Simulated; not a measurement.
Computed with an electronic-structure code, DFT PBE, scalar-relativistic, plane waves, PAW. Settings: cutoff 420 eV, Γ-centred meshes spaced at most about 0.3 Å⁻¹, and about 0.25 Å⁻¹ or finer for metals (2π included), Gaussian smearing. No spin polarisation.

All energies are static (0 K, no zero-point motion).

Question: Order these relaxed structures of SrTa2O2 by energy, lowest first, with the energy over the lowest of them.
A.

```cif
data_structure
_symmetry_space_group_name_H-M 'P4/mbm'
_symmetry_Int_Tables_number 127
_cell_length_a 8.3405
_cell_length_b 8.3405
_cell_length_c 3.5161
_cell_angle_alpha 90.000
_cell_angle_beta 90.000
_cell_angle_gamma 90.000
_cell_volume 244.60
loop_
_atom_site_label
_atom_site_type_symbol
_atom_site_symmetry_multiplicity
_atom_site_Wyckoff_symbol
_atom_site_fract_x
_atom_site_fract_y
_atom_site_fract_z
_atom_site_occupancy
Sr1 Sr 2 a 0.00000 0.00000 0.00000 1
Ta1 Ta 4 g 0.11268 0.61268 0.00000 1
O1 O 4 h 0.81937 0.31937 0.50000 1
```

B.

```cif
data_structure
_symmetry_space_group_name_H-M 'P6/mmm'
_symmetry_Int_Tables_number 191
_cell_length_a 5.0406
_cell_length_b 5.0406
_cell_length_c 3.9713
_cell_angle_alpha 90.000
_cell_angle_beta 90.000
_cell_angle_gamma 120.000
_cell_volume 87.38
loop_
_atom_site_label
_atom_site_type_symbol
_atom_site_symmetry_multiplicity
_atom_site_Wyckoff_symbol
_atom_site_fract_x
_atom_site_fract_y
_atom_site_fract_z
_atom_site_occupancy
Sr1 Sr 1 b 0.00000 0.00000 0.50000 1
Ta1 Ta 2 c 0.33333 0.66667 0.00000 1
O1 O 2 d 0.33333 0.66667 0.50000 1
```

Answer: B (0 meV/atom), A (725 meV/atom). Forms: B P6/mmm; A P4/mbm. Counting O atoms around Sr and Ta (those within 1.25 times the shortest such distance or 1.15 times the sum of covalent radii; the shortest distance is added where it is long for a bond): B has Sr 6, Ta 2; A has Sr 8 from 3.5 Å, Ta 2. Both come from invented guesses.

These runs have no spin–orbit coupling, which can matter for Ta. Cells relaxed within their symmetry can be saddle points. Some types were kept out of the candidates beforehand, so the set may lack a known form.
